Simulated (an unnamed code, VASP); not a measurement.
# SiS2: VASP beside the unnamed code

```
Si S
1.0
     1.61326    0.93142    6.00994
    -1.61326    0.93142    6.00994
     0.00000   -1.86284    6.00994
Si S
1 2
Direct
  0.00000 0.00000 0.00000
  0.41364 0.41364 0.41364
  0.25303 0.25303 0.25303
```

Alike in both runs: task single point; functional PBEsol; k mesh 6 × 6 × 6; occupations fermi-dirac, width 0.02 eV; no spin polarisation.

|  | VASP | unnamed code |
| --- | --- | --- |
| version | VASP 6.6.1 | unnamed code |
| potentials or method | VASP PAW PBE potentials, release 64 (Si, S) | plane waves |
| plane-wave cutoff (eV) | 520 | 510 |
| valence electrons in the cell | 16 | 16 |

The unnamed code gave:

| Quantity | Value |
| --- | --- |
| pressure (GPa) | -0.4 |
| largest component of the traceless stress (GPa) | 1.19 |
| rms of the force components (eV/Å) | 0.068 |

**Question.** What did VASP give for the same quantities?

**Answer.** Pressure (GPa): -0.5; largest component of the traceless stress (GPa): 1.11; rms of the force components (eV/Å): 0.061.

Atom by atom the forces differ by 0.007 eV/Å (rms over components).

Caveats: the PAW data sets were made with another functional, which shifts forces and pressure a little (VASP). A k mesh can miss the band edges. PBEsol gaps usually lie below the measured ones, often by a third to a half.

Cost of the runs:

- unnamed code: 2.2 s of wall time on 4 threads (processor not recorded), started by `dft run input.yaml --threads 4 --pin off --max-ram 3686MiB --backend cpu --events-out ev --progress --plain --runs-dir out`.

Each run was timed once on a host shared with other jobs, which can slow it. A run may also have computed things that aren't shown. The unnamed code was a development build.
